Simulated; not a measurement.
## LuSe, a known structure type with other elements, at an estimated volume

```
CELL_PARAMETERS angstrom
-2.83959 -0.00239 2.81002
2.83939 -5.69554 2.81460
2.92587 5.77724 2.89153
ATOMIC_POSITIONS crystal
Se 0.01197 0.24494 0.75935
Se 0.99306 0.75168 0.27309
Se 0.50157 0.25221 0.23931
Se 0.49492 0.76219 0.77244
Lu 0.98166 0.99839 0.00220
Lu 0.99673 0.50136 0.51149
Lu 0.49717 0.99444 0.49205
Lu 0.51786 0.51316 0.00257
```

Level: r2SCAN, no spin polarisation; 500 eV; 5×3×3 (shifted by 0.5, 0, 0 steps) mesh; fermi-dirac occupations (width 0.1 eV); the program, fixed geometry.

Question: Is it stable against the elements?

Answer: -1.72 eV an atom against the elements' usual phases (free molecules for gases, crystals otherwise, with no correction for O₂ or N₂), so it is bound against them; other compounds may still compete. Relaxing would lower it.

Question: Where is the largest force?

Answer: The largest is on Se4: 1.14 eV/Å, components (-0.54, -0.57, -0.82). It makes 135° with the line to a nearest neighbour, Lu5 at 2.70 Å, pointing away from it.

Question: Describe some of the short contacts.

Answer: Se–Lu at 2.70 Å: least valence density 0.32 e/Å³ and ELF 0.17 there. Both are smooth PAW fields, read partly inside the augmentation spheres.

Question: Metal or insulator?

Answer: It is a metal, with about 3.1 states/eV a cell as the mean within 0.25 eV of the Fermi level, mostly Lu d (84 %).

Question: How is the charge shared?

Answer: Bader charges in e: Lu +1.66, Se -1.69 to -1.63. In the mean Lu gives up most and Se takes most.

Question: Is the cell too large or too small?

Answer: The pressure is -3.7 GPa (compression positive), so with the atoms held at these fractions the cell would first shrink; the forces are large, so a full relaxation may end otherwise. The principal stresses -4.4, -4.1, -2.5 GPa differ, so its shape would change too.

Origin: a known structure type with other elements, at an estimated volume, so it need not be a known compound. Caveats: many states at the Fermi level without spin polarisation, so a magnetic state may lie lower; the k mesh is coarse if the cell is a metal.

The run behind this (8 atoms in its input) needed 2.1 min (wall time) on one thread (processor not recorded). The program was a development build.
